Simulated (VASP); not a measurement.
**Titanium: accuracy against cost in the k-mesh and PAW data sets**

Aim: find what the k-mesh and PAW data sets change for Titanium, and what they cost. The series runs use LDA. The k-mesh tried: 3 3 3; 4 4 4; 5 5 5; 7 7 7; 8 8 8; 11 11 11; 14 14 14; 17 17 17. The PAW data sets tried: minimal 64: Ti; recommended 64: Ti_sv; recommended 54: Ti_sv; materialsproject 64: Ti_pv; gw 64: Ti_sv_GW. This is not the structure that Ti takes at ambient conditions. The start is a cell from a database of measured crystal structures.

Main program and level: VASP 6.6.1; LDA; plane waves and PAW (Ti_sv), in the first sound run; inputs show where later runs differ.

### Step 1. The structure

The structure is cubic, space group Im-3m (No. 229). Conventional cell: a = 3.282 Å, b = 3.282 Å, c = 3.282 Å, α = 90.00°, β = 90.00°, γ = 90.00°. Ti has 8 Ti at 2.84 Å nearest.

Structure file:

```xyz
1
Lattice="-1.6410 1.6410 1.6410 1.6410 -1.6410 1.6410 1.6410 1.6410 -1.6410" Properties=species:S:1:pos:R:3 pbc="T T T"
Ti    0.0000    0.0000    0.0000
```

### Step 2. K-mesh: 3 3 3

The sum over the zone converges with the mesh, fast for insulators and slowly for metals. LDA, the lowest rung, knows the local density alone.

The input, INCAR:

```
SYSTEM = Ti
PREC = Accurate
ENCUT = 400
EDIFF = 1E-06
NELM = 100
ISMEAR = -1
SIGMA = 0.05
LREAL = .FALSE.
ALGO = Normal
GGA = CA
NBANDS = 12
LASPH = .TRUE.
LORBIT = 11
LWAVE = .FALSE.
LCHARG = .FALSE.
KPAR = 2
ISIF = 2
```

The input, POSCAR:

```
Ti
1.0
   -1.6410000000      1.6410000000      1.6410000000
    1.6410000000     -1.6410000000      1.6410000000
    1.6410000000      1.6410000000     -1.6410000000
Ti
1
Direct
    0.0000000000      0.0000000000      0.0000000000
```

The input, KPOINTS:

```
Automatic mesh
0
Gamma
3 3 3
0 0 0
```

Potentials, in the order of the species: Ti_sv (PBE family, release 64).

Launch:

```sh
$ mpirun -np 2 vasp_std
```

The program printed:

```text
[banner, memory and clock lines left out]
running    2 mpi-ranks, on    1 nodes
 distrk:  each k-point on    1 cores,    2 groups
 distr:  one band on    1 cores,    1 groups

 POSCAR found type information on POSCAR Ti
 POSCAR found :  1 types and       1 ions
|                                                                             |
|               ----> ADVICE to this user running VASP <----                  |
|                                                                             |
|     You enforced a specific xc type in the INCAR file but a different       |
|     [... a line on the potential file left out ...]
|     I HOPE YOU KNOW WHAT YOU ARE DOING!                                     |
|                                                                             |

 LDA part: xc-table for (Slater(with rela. corr.)+CA(PZ))
 , standard interpolation
 POSCAR, INCAR and KPOINTS ok, starting setup
 FFT: planning ... GRIDC
 FFT: planning ... GRID_SOFT
 FFT: planning ... GRID
 WAVECAR not read
 entering main loop
       N       E                     dE             d eps       ncg     rms          rms(c)
DAV:   1     0.795079342754E+02    0.79508E+02   -0.55113E+03    96   0.108E+03
DAV:   2    -0.576300500381E+01   -0.85271E+02   -0.82890E+02   100   0.277E+02
DAV:   3    -0.957846517082E+01   -0.38155E+01   -0.37848E+01   128   0.583E+01
DAV:   4    -0.965562672722E+01   -0.77162E-01   -0.77155E-01   100   0.781E+00
DAV:   5    -0.965770916868E+01   -0.20824E-02   -0.20824E-02   116   0.120E+00    0.869E+00
DAV:   6    -0.846185389713E+01    0.11959E+01   -0.36922E+00   100   0.236E+01    0.187E+00
DAV:   7    -0.844999588513E+01    0.11858E-01   -0.86677E-02   108   0.264E+00    0.112E+00
DAV:   8    -0.845196844014E+01   -0.19726E-02   -0.28287E-02   108   0.209E+00    0.493E-02
DAV:   9    -0.845196950519E+01   -0.10650E-05   -0.55475E-04   112   0.247E-01    0.458E-02
DAV:  10    -0.845202409203E+01   -0.54587E-04   -0.14071E-04   116   0.932E-02    0.790E-03
DAV:  11    -0.845201943120E+01    0.46608E-05   -0.15992E-05   100   0.407E-02    0.626E-03
DAV:  12    -0.845201888827E+01    0.54294E-06   -0.78649E-07    80   0.771E-03
   1 F= -.84520189E+01 E0= -.84366897E+01  d E =-.306583E-01
```

Run time: 1.2 s. Hardware: 2 MPI ranks of Intel Xeon 6975P-C (Granite Rapids), shared host; peak memory 0.2 GiB; 1.3 s of CPU time.

Lines that name or quote the potential files are left out of all logs, and their timing lines are given in words.

OUTCAR, selected parts (step 2):

```text
ion  position               nearest neighbor table
   1  0.000  0.000  0.000-

  LATTYP: Found a body centered cubic cell.
 ALAT       =     3.2820000000

 Subroutine GETGRP returns: Found 48 space group operations
 (whereof 48 operations were pure point group operations)

The static configuration has the point symmetry O_h .

 Found      4 irreducible k-points:

   k-points           NKPTS =      4   k-points in BZ     NKDIM =      4   number of bands    NBANDS=     12

   dimension x,y,z NGX =    20 NGY =   20 NGZ =   20
   dimension x,y,z NGXF=    40 NGYF=   40 NGZF=   40

   ENCUT  =  400.0 eV  29.40 Ry    5.42 a.u.   4.64  4.64  4.64*2*pi/ulx,y,z

   NELECT =      12.0000    total number of electrons

 k-points in reciprocal lattice and weights: Automatic mesh
   0.00000000  0.00000000  0.00000000       0.037
   0.33333333  0.00000000  0.00000000       0.444
   0.33333333  0.33333333  0.00000000       0.296
  -0.33333333  0.33333333  0.33333333       0.222

 average (electrostatic) potential at core
       1 -72.2658

 E-fermi :   7.4488

 k-point     1 :       0.0000    0.0000    0.0000
  band No.  band energies     occupation
      1     -48.2895      2.00000
      2     -24.5369      2.00000
      3     -24.5369      2.00000
      4     -24.5369      2.00000
      5       1.8130      2.00000
      6       8.5046      0.00000
      7       8.5046      0.00000
      8       8.5046      0.00000
      9      10.2416      0.00000
     10      10.2416      0.00000
    ...

 k-point     2 :       0.3333    0.0000    0.0000
  band No.  band energies     occupation
    ...
      2     -25.0334      2.00000
      3     -24.6932      2.00000
      4     -24.5399      2.00000
      5       4.5934      2.00000
      6       7.4654      0.83558
      7       7.9296      0.00013
      8      10.0956      0.00000
      9      10.4325      0.00000
     10      10.7251      0.00000
     11      18.9438      0.00000
    ...

 k-point     3 :       0.3333    0.3333    0.0000
  band No.  band energies     occupation
    ...
      3     -24.9869      2.00000
      4     -24.6183      2.00000
      5       6.6414      2.00000
      6       7.0977      1.99822
      7       7.0977      1.99822
      8      10.4576      0.00000
      9      10.4576      0.00000
     10      15.3928      0.00000
     11      15.3928      0.00000
     12      16.5681      0.00000

  Total       -1.2705478     -1.2705478     -1.2705478      0.0000000      0.0000000      0.0000000
  in kB     -115.1637692   -115.1637692   -115.1637692      0.0000000      0.0000000      0.0000000
  external PRESSURE =    -115.1637692 kB  Pullay stress =       0.0000000 kB

  energy-cutoff  :      400.00
  volume of cell :       17.68
      direct lattice vectors                 reciprocal lattice vectors
    -1.641000000  1.641000000  1.641000000     0.000000000  0.304692261  0.304692261
     1.641000000 -1.641000000  1.641000000     0.304692261  0.000000000  0.304692261
     1.641000000  1.641000000 -1.641000000     0.304692261  0.304692261  0.000000000

 POSITION                                       TOTAL-FORCE (eV/Angst)
 -----------------------------------------------------------------------------------
      0.00000      0.00000      0.00000        -0.000000      0.000000      0.000000
 -----------------------------------------------------------------------------------
    total drift:                                0.000000     -0.000000     -0.000000

  FREE ENERGIE OF THE ION-ELECTRON SYSTEM (eV)
  ---------------------------------------------------
  free  energy   TOTEN  =        -8.4520188883 eV

  energy  without entropy=       -8.4213605416  energy(sigma->0) =       -8.43668971

 total charge
# of ion       s       p       d       tot
------------------------------------------
    1        2.234   6.111   1.925  10.270

[... 1 further part left out ...]
```

The PAW data sets were made with PBE, though LDA sets exist; this is a small mismatch.

Numbers from this step:

```
SCF cycles              : 12
electrons               : 12
bands                   : 12
irreducible k-points    : 4
symmetry operations     : 48
free energy (TOTEN)     : -8.452 eV
energy at zero smearing : -8.437 eV
Fermi energy            : 7.449 eV
pressure                : -11.52 GPa
metallic                : yes
```

The series starts at -8.4367 eV an atom and -11.52 GPa, after 12 cycles in 1.2 s.

### Step 3. K-mesh: 4 4 4

INCAR is that of step 2.

POSCAR is that of step 2.

The input, KPOINTS:

```
Automatic mesh
0
Gamma
4 4 4
0 0 0
```

Launch:

```sh
$ mpirun -np 2 vasp_std
```

The program printed:

```text
[banner, memory and clock lines left out]
running    2 mpi-ranks, on    1 nodes
[...]
[... a notice as in an earlier step ...]

 LDA part: xc-table for (Slater(with rela. corr.)+CA(PZ))
 , standard interpolation
 POSCAR, INCAR and KPOINTS ok, starting setup
[...]
entering main loop
       N       E                     dE             d eps       ncg     rms          rms(c)
DAV:   1     0.734609964432E+02    0.73461E+02   -0.58235E+03   192   0.103E+03
DAV:   2    -0.594842141226E+01   -0.79409E+02   -0.77166E+02   196   0.264E+02
DAV:   3    -0.957933143058E+01   -0.36309E+01   -0.35966E+01   236   0.599E+01
DAV:   4    -0.967057709774E+01   -0.91246E-01   -0.91132E-01   240   0.881E+00
[...]
DAV:  10    -0.848294220467E+01   -0.52968E-04   -0.16611E-04   228   0.144E-01    0.256E-02
DAV:  11    -0.848293772039E+01    0.44843E-05   -0.29189E-05   208   0.526E-02    0.449E-03
DAV:  12    -0.848293819651E+01   -0.47613E-06   -0.18318E-06   196   0.160E-02
   1 F= -.84829382E+01 E0= -.84672124E+01  d E =-.314516E-01
```

It took 1.2 s on 2 MPI ranks; peak memory 0.2 GiB; 1.4 s of CPU time.

From OUTCAR (step 3):

```text
  Total       -1.1288918     -1.1288918     -1.1288918     -0.0000000     -0.0000000     -0.0000000
  in kB     -102.3239219   -102.3239219   -102.3239219     -0.0000000     -0.0000000     -0.0000000
  external PRESSURE =    -102.3239219 kB  Pullay stress =       0.0000000 kB

 POSITION                                       TOTAL-FORCE (eV/Angst)
 -----------------------------------------------------------------------------------
      0.00000      0.00000      0.00000         0.000000     -0.000000      0.000000
 -----------------------------------------------------------------------------------
    total drift:                                0.000000     -0.000000      0.000000

  FREE ENERGIE OF THE ION-ELECTRON SYSTEM (eV)
  ---------------------------------------------------
  free  energy   TOTEN  =        -8.4829381965 eV

  energy  without entropy=       -8.4514865587  energy(sigma->0) =       -8.46721238

[... 1 part as in an earlier step ...]

[... 2 further parts left out ...]
[key lines of the parts left out:]
E-fermi :   7.5476
```

Against the run before the energy moves by -30.52 meV an atom and the pressure by +1.28 GPa, after 12 cycles in 1.2 s.

### Step 4. K-mesh: 5 5 5

INCAR is that of step 3.

POSCAR is that of step 3.

The input, KPOINTS:

```
Automatic mesh
0
Gamma
5 5 5
0 0 0
```

Launch:

```sh
$ mpirun -np 2 vasp_std
```

The program printed:

```text
[... set-up lines as in an earlier step ...]
 entering main loop
       N       E                     dE             d eps       ncg     rms          rms(c)
DAV:   1     0.751490251991E+02    0.75149E+02   -0.55156E+03   240   0.981E+02
DAV:   2    -0.631426358042E+01   -0.81463E+02   -0.79314E+02   240   0.261E+02
DAV:   3    -0.957081129844E+01   -0.32565E+01   -0.32229E+01   316   0.566E+01
DAV:   4    -0.966255823401E+01   -0.91747E-01   -0.91653E-01   276   0.813E+00
[...]
DAV:  10    -0.845415859329E+01    0.76131E-05   -0.29107E-04   260   0.213E-01    0.234E-02
DAV:  11    -0.845415700607E+01    0.15872E-05   -0.36512E-05   260   0.905E-02    0.617E-03
DAV:  12    -0.845415621780E+01    0.78827E-06   -0.15050E-06   268   0.106E-02
   1 F= -.84541562E+01 E0= -.84436920E+01  d E =-.209283E-01
```

Elapsed: 1.4 s, on 2 MPI ranks; peak memory 0.2 GiB; 1.7 s of CPU time.

OUTCAR, selected parts (step 4):

```text
  Total       -1.4182486     -1.4182486     -1.4182486     -0.0000000     -0.0000000      0.0000000
  in kB     -128.5515183   -128.5515183   -128.5515183     -0.0000000     -0.0000000      0.0000000
  external PRESSURE =    -128.5515183 kB  Pullay stress =       0.0000000 kB

 POSITION                                       TOTAL-FORCE (eV/Angst)
 -----------------------------------------------------------------------------------
      0.00000      0.00000      0.00000        -0.000000     -0.000000     -0.000000
 -----------------------------------------------------------------------------------
    total drift:                                0.000000      0.000000      0.000000

  FREE ENERGIE OF THE ION-ELECTRON SYSTEM (eV)
  ---------------------------------------------------
  free  energy   TOTEN  =        -8.4541562178 eV

  energy  without entropy=       -8.4332278747  energy(sigma->0) =       -8.44369205

[... 1 part as in an earlier step ...]

[... 2 further parts left out ...]
[key lines of the parts left out:]
E-fermi :   7.6436
```

Against the run before the energy moves by +23.52 meV an atom and the pressure by -2.62 GPa, after 12 cycles in 1.4 s.

### Step 5. K-mesh: 7 7 7

INCAR is that of step 4.

POSCAR is that of step 4.

The input, KPOINTS:

```
Automatic mesh
0
Gamma
7 7 7
0 0 0
```

Launch:

```sh
$ mpirun -np 2 vasp_std
```

The program printed:

```text
[... set-up lines as in an earlier step ...]
 entering main loop
       N       E                     dE             d eps       ncg     rms          rms(c)
DAV:   1     0.757073385972E+02    0.75707E+02   -0.55223E+03   484   0.102E+03
DAV:   2    -0.611164285217E+01   -0.81819E+02   -0.79650E+02   484   0.275E+02
DAV:   3    -0.958339048507E+01   -0.34717E+01   -0.34465E+01   620   0.596E+01
DAV:   4    -0.966354881014E+01   -0.80158E-01   -0.80119E-01   548   0.779E+00
[...]
DAV:  11    -0.842047869895E+01   -0.40777E-05   -0.37759E-05   528   0.864E-02    0.109E-02
DAV:  12    -0.842047750927E+01    0.11897E-05   -0.30180E-06   544   0.198E-02    0.833E-04
DAV:  13    -0.842047755652E+01   -0.47253E-07   -0.76658E-08   272   0.313E-03
   1 F= -.84204776E+01 E0= -.84103849E+01  d E =-.201853E-01
```

It took 1.8 s on 2 MPI ranks; peak memory 0.2 GiB.

Parts of OUTCAR (step 5):

```text
  Total       -1.1383740     -1.1383740     -1.1383740      0.0000000      0.0000000      0.0000000
  in kB     -103.1833956   -103.1833956   -103.1833956      0.0000000      0.0000000      0.0000000
  external PRESSURE =    -103.1833956 kB  Pullay stress =       0.0000000 kB

 POSITION                                       TOTAL-FORCE (eV/Angst)
 -----------------------------------------------------------------------------------
      0.00000      0.00000      0.00000        -0.000000      0.000000      0.000000
 -----------------------------------------------------------------------------------
    total drift:                                0.000000     -0.000000      0.000000

  FREE ENERGIE OF THE ION-ELECTRON SYSTEM (eV)
  ---------------------------------------------------
  free  energy   TOTEN  =        -8.4204775565 eV

  energy  without entropy=       -8.4002922962  energy(sigma->0) =       -8.41038493

[... 1 part as in an earlier step ...]

[... 2 further parts left out ...]
[key lines of the parts left out:]
E-fermi :   7.5936
```

Against the run before the energy moves by +33.31 meV an atom and the pressure by +2.54 GPa, after 13 cycles in 1.8 s.

### Step 6. K-mesh: 8 8 8

INCAR is that of step 5.

POSCAR is that of step 5.

The input, KPOINTS:

```
Automatic mesh
0
Gamma
8 8 8
0 0 0
```

Launch:

```sh
$ mpirun -np 2 vasp_std
```

The program printed:

```text
[... set-up lines as in an earlier step ...]
 entering main loop
       N       E                     dE             d eps       ncg     rms          rms(c)
DAV:   1     0.777833531903E+02    0.77783E+02   -0.56588E+03   700   0.102E+03
DAV:   2    -0.632644800184E+01   -0.84110E+02   -0.81918E+02   704   0.272E+02
DAV:   3    -0.958528375607E+01   -0.32588E+01   -0.32249E+01   880   0.578E+01
DAV:   4    -0.965282888048E+01   -0.67545E-01   -0.67446E-01   840   0.761E+00
[...]
DAV:  10    -0.843132376621E+01   -0.22577E-04   -0.15493E-04   796   0.987E-02    0.831E-03
DAV:  11    -0.843132293134E+01    0.83487E-06   -0.15684E-05   796   0.441E-02    0.838E-03
DAV:  12    -0.843132242710E+01    0.50424E-06   -0.14104E-06   700   0.122E-02
   1 F= -.84313224E+01 E0= -.84217547E+01  d E =-.191354E-01
```

Elapsed: 2.2 s, on 2 MPI ranks; peak memory 0.21 GiB; 2.9 s of CPU time.

Parts of OUTCAR (step 6):

```text
  Total       -1.2535863     -1.2535863     -1.2535863      0.0000000      0.0000000      0.0000000
  in kB     -113.6263559   -113.6263559   -113.6263559      0.0000000      0.0000000      0.0000000
  external PRESSURE =    -113.6263559 kB  Pullay stress =       0.0000000 kB

 POSITION                                       TOTAL-FORCE (eV/Angst)
 -----------------------------------------------------------------------------------
      0.00000      0.00000      0.00000        -0.000000      0.000000     -0.000000
 -----------------------------------------------------------------------------------
    total drift:                                0.000000     -0.000000      0.000000

  FREE ENERGIE OF THE ION-ELECTRON SYSTEM (eV)
  ---------------------------------------------------
  free  energy   TOTEN  =        -8.4313224271 eV

  energy  without entropy=       -8.4121869916  energy(sigma->0) =       -8.42175471

[... 1 part as in an earlier step ...]

[... 2 further parts left out ...]
[key lines of the parts left out:]
E-fermi :   7.5921
```

Against the run before the energy moves by -11.37 meV an atom and the pressure by -1.04 GPa, after 12 cycles in 2.2 s.

### Step 7. K-mesh: 11 11 11

INCAR is that of step 6.

POSCAR is that of step 6.

The input, KPOINTS:

```
Automatic mesh
0
Gamma
11 11 11
0 0 0
```

Launch:

```sh
$ mpirun -np 2 vasp_std
```

The program printed:

```text
[... set-up lines as in an earlier step ...]
 entering main loop
       N       E                     dE             d eps       ncg     rms          rms(c)
DAV:   1     0.757410318171E+02    0.75741E+02   -0.56446E+03  1356   0.101E+03
DAV:   2    -0.613928059375E+01   -0.81880E+02   -0.79905E+02  1392   0.271E+02
DAV:   3    -0.958561484327E+01   -0.34463E+01   -0.34114E+01  1724   0.590E+01
DAV:   4    -0.965375034821E+01   -0.68136E-01   -0.68057E-01  1572   0.747E+00
[...]
DAV:  10    -0.842851415372E+01   -0.10081E-04   -0.18963E-04  1436   0.140E-01    0.137E-02
DAV:  11    -0.842851321199E+01    0.94173E-06   -0.23472E-05  1468   0.718E-02    0.840E-03
DAV:  12    -0.842851256990E+01    0.64209E-06   -0.20605E-06  1492   0.165E-02
   1 F= -.84285126E+01 E0= -.84178232E+01  d E =-.213786E-01
```

It took 2.8 s on 2 MPI ranks; peak memory 0.21 GiB; 3.9 s of CPU time.

OUTCAR, selected parts (step 7):

```text
  Total       -1.2634445     -1.2634445     -1.2634445     -0.0000000      0.0000000     -0.0000000
  in kB     -114.5199177   -114.5199177   -114.5199177     -0.0000000      0.0000000     -0.0000000
  external PRESSURE =    -114.5199177 kB  Pullay stress =       0.0000000 kB

 POSITION                                       TOTAL-FORCE (eV/Angst)
 -----------------------------------------------------------------------------------
      0.00000      0.00000      0.00000         0.000000      0.000000     -0.000000
 -----------------------------------------------------------------------------------
    total drift:                                0.000000     -0.000000      0.000000

  FREE ENERGIE OF THE ION-ELECTRON SYSTEM (eV)
  ---------------------------------------------------
  free  energy   TOTEN  =        -8.4285125699 eV

  energy  without entropy=       -8.4071339225  energy(sigma->0) =       -8.41782325

[... 1 part as in an earlier step ...]

[... 2 further parts left out ...]
[key lines of the parts left out:]
E-fermi :   7.5879
```

Against the run before the energy moves by +3.93 meV an atom and the pressure by -0.09 GPa, after 12 cycles in 2.8 s.

(Part 1 of 2 ends here.)

[Lines on the potential files, build, host, timing and source positions are cut from VASP's logs without a mark.]

[Logs are printed without paths, hosts, clocks, repeated set-up lines and the standing remarks that a program may print on its own settings, such as how far it seeks lower states.]

[Hosts, paths, dates, database ids (printed as entryN), source tags and the programs' standing remarks are cut or masked in the printed files.]

[A measured line is paired with the nearest computed mode of its activity, which favours agreement.]

[In band tables of VASP the shares of atoms and orbitals are scaled to a sum of 1 inside the atoms' spheres.]
